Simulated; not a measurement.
Theory: DFT PBE, scalar-relativistic, plane waves, PAW. Settings: cutoff 420 eV, Γ-centred meshes spaced at most about 0.3 Å⁻¹, and about 0.25 Å⁻¹ or finer for metals (2π included), Gaussian smearing. No spin polarisation.

All energies are static (0 K, no zero-point motion).

Two relaxed structures of TlGa3Si:

A.

```
Tl Ga Si
1.0
     4.52209    0.00000    0.00000
     0.00000    4.52209    0.00000
     0.00000    0.00000   10.50314
Tl Ga Si
2 6 2
Direct
  0.00000 0.50000 0.74806
  0.50000 0.00000 0.25194
  0.00000 0.50000 0.35893
  0.50000 0.00000 0.64107
  0.50000 0.50000 0.00000
  0.00000 0.00000 0.00000
  0.50000 0.50000 0.50000
  0.00000 0.00000 0.50000
  0.00000 0.50000 0.12322
  0.50000 0.00000 0.87678
```

B.

```
Tl Ga Si
1.0
     4.42312    0.00000    0.00000
     0.00000    4.42312    0.00000
     0.00000    0.00000   10.93558
Tl Ga Si
2 6 2
Cartesian
  0.0000 2.2116 8.2044
  2.2116 0.0000 2.7311
  2.2116 0.0000 9.5727
  0.0000 2.2116 1.3628
  2.2116 2.2116 5.4678
  2.2116 0.0000 7.0220
  0.0000 0.0000 5.4678
  0.0000 2.2116 3.9136
  2.2116 2.2116 0.0000
  0.0000 0.0000 0.0000
```

Question: Which placement of the atoms is lower in energy, and by how much?

Answer: A is lower, by 54 meV/atom. The two share one framework of sites and differ in which element sits where. A has space group P4/nmm (No. 129), 21.5 Å³/atom and no gap on its mesh; B has space group P4/nmm (No. 129), 21.4 Å³/atom and no gap. Counting Ga or Tl atoms around Si (for each partner element, those within 1.25 times its shortest distance or 1.15 times the sum of covalent radii, where it is the nearest in units of that sum or under 1.3), A has Si 5 and B has Si 4. Even the lower one lies +0.07 eV/atom against the reference forms of the elements (uncorrected), so neither is stable at this level. In A, Tl has 12 Ga at 3.39–3.48 Å and 4 Si at 3.47 Å; Ga on a site of symmetry 4mm has 1 Si at 2.48 Å, 4 Ga at 2.70 Å and 4 Tl at 3.39 Å; Si has 5 Ga at 2.48–2.61 Å and 4 Tl at 3.47 Å; 2 more sites not described. In B, Tl has 12 Ga at 3.34–3.52 Å and 4 Si at 3.51 Å; Ga on a site of symmetry 4mm has 1 Ga at 2.55 Å, 4 Si at 2.60 Å and 4 Tl at 3.41 Å; Si is surrounded by 4 Ga at 2.60 Å, 4 Si at 3.13 Å and 4 Tl at 3.51 Å; 2 more sites not described. Both come from invented guesses.

Spin–orbit coupling, which can matter for Tl, is left out.
